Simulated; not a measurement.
All numbers below come from DFT PBE, scalar-relativistic, plane waves, PAW. All cells share a 420 eV cutoff and Γ-centred k meshes spaced about 0.3 Å⁻¹ or finer (0.25 for metals, 2π included). No spin polarisation.

Relaxed structures of ZrSb₄S₃, with energies over the first row. Coordination counts S or Sb atoms around Zr (for each partner element, those within 1.25 times its shortest distance or 1.15 times the sum of covalent radii, where it is the nearest in units of that sum or under 1.3; a plus sign parts groups by distance over the sum of covalent radii).

| # | form | sites | V (Å³/atom) | coordination | ΔE (meV/atom) |
| --- | --- | --- | --- | --- | --- |
| 1 | R-3m | Zr 3b; Sb 6c, 6c; S 6c, 3a | 27.4 | Zr 6 | 0 |
| 2 | Pm | Zr 1a; Sb 1b, 1b, 1a, 1a; S 1b, 1b, 1a | 26.7 | Zr 7 | 262 |

A further structure, relaxed alike:

Space group C2/m (No. 12). a = 5.977 Å, b = 16.095 Å, c = 5.070 Å, α = 90.00°, β = 120.24°, γ = 90.00°
```json
{"atom": "Zr", "site": "2a", "symmetry": "2/m", "x": "0.0000", "y": "0.0000", "z": "0.0000"}
{"atom": "Sb", "site": "4g", "symmetry": "2", "x": "0.0000", "y": "0.5988", "z": "0.0000"}
{"atom": "Sb", "site": "4f", "symmetry": "-1", "x": "0.7500", "y": "0.7500", "z": "0.5000"}
{"atom": "S", "site": "4g", "symmetry": "2", "x": "0.0000", "y": "0.8442", "z": "0.0000"}
{"atom": "S", "site": "2c", "symmetry": "2/m", "x": "0.0000", "y": "0.0000", "z": "0.5000"}
```

Problem. Where does it fall in the ranking, and at what energy?

Solution. It falls between rows 1 and 2, 228 meV/atom above row 1, with space group C2/m (No. 12) and 26.3 Å³/atom. Counting S or Sb atoms around Zr, this cell has Zr 4+4 and row 1 has Zr 6. This cell holds Sb–Sb chains (shortest 2.99 Å); row 1 holds Sb–Sb nets (shortest 2.98 Å). Around Zr lie 4 S at 2.51–2.53 Å and 4 Sb at 3.39 Å; Sb on a site of symmetry 2 is surrounded by 4 S at 3.13–3.20 Å, 3 Sb at 3.18–3.28 Å and 2 Zr at 3.39 Å; Sb on a site of symmetry -1 has 2 S at 2.67 Å, 2 Sb at 2.99 Å and 2 Sb at 3.28 Å; S on a site of symmetry 2 is surrounded by 1 Zr at 2.51 Å, 2 Sb at 2.67 Å and 2 Sb at 3.13 Å; 1 more site not described.

Weakly bound directions are ill-defined at this level, which has no dispersion term (R-3m), and this can change margins and order among such cells. Spin–orbit coupling, which can matter for Sb, is left out. Trial moments fell under 0.15 μB along the way in R-3m, C2/m and Pm; another start might hold them. Cells relaxed within their symmetry can be saddle points.

Wall time of the runs with 8 atoms in the input, where recorded: PBE single point (3 runs), 63 to 75 s each; PBE cell relaxation (3 runs), 5.2 to 15 min each. They ran on one thread of Arm Neoverse V1. Launch command: `dft run input.yaml --threads 1 --pin off --max-ram 2560MiB --backend cpu --events-out ev --progress --plain --runs-dir out`. This isn't a like-for-like benchmark. The hosts were shared, and the program was a development build.
